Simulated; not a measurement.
Method: DFT PBE, scalar-relativistic, plane waves, PAW. Settings: cutoff 420 eV, Γ-centred meshes spaced at most about 0.3 Å⁻¹, and about 0.25 Å⁻¹ or finer for metals (2π included), Gaussian smearing. No spin polarisation.

All energies are static (0 K, no zero-point motion).

Compare these two cells of Cu₅Mo, each relaxed at this level.

A.

Space group P-6m2 (No. 187). a = 2.633 Å, b = 2.633 Å, c = 12.827 Å, α = 90.00°, β = 90.00°, γ = 120.00°
```
atom  site  symmetry       x       y       z
  Cu    2i       3m.  0.6667  0.3333  0.8223
  Cu    2g       3m.  0.0000  0.0000  0.6607
  Cu    1f      -6m2  0.6667  0.3333  0.5000
  Mo    1a      -6m2  0.0000  0.0000  0.0000
```

B.

Space group P-3m1 (No. 164). a = 2.643 Å, b = 2.643 Å, c = 25.504 Å, α = 90.00°, β = 90.00°, γ = 120.00°
```
atom  site  symmetry       x       y       z
  Cu    2c       3m.  0.0000  0.0000  0.1387
  Cu    2d       3m.  0.6667  0.3333  0.2194
  Cu    2c       3m.  0.0000  0.0000  0.3798
  Cu    2d       3m.  0.6667  0.3333  0.4599
  Cu    2d       3m.  0.3333  0.6667  0.2997
  Mo    2d       3m.  0.3333  0.6667  0.0491
```

Question: Which form is favoured at zero pressure, and by what margin per atom?

Answer: B is lower, by 25 meV/atom. A has Cu and Mo ordered on hcp sites, space group P-6m2 (No. 187), 12.8 Å³/atom and no gap on its mesh; B has Cu and Mo ordered on fcc sites, space group P-3m1 (No. 164), 12.9 Å³/atom and no gap. Counting all near atoms (those within 1.25 times the shortest distance at each site), A and B both have Cu 12, Mo 12. Even the lower one lies +0.11 eV/atom against the reference forms of the elements (uncorrected), so neither is stable at this level. Both come from invented guesses. The lowest form computed isn't among them: it has Cu and Mo ordered on fcc sites, space group P4/nmm (No. 129), 12.6 Å³/atom and lies 45 meV/atom below the best shown.

For metals, differences of a few meV/atom aren't resolved. Cells relaxed within their symmetry can be saddle points. Some types were kept out of the candidates beforehand, so the set may lack a known form.
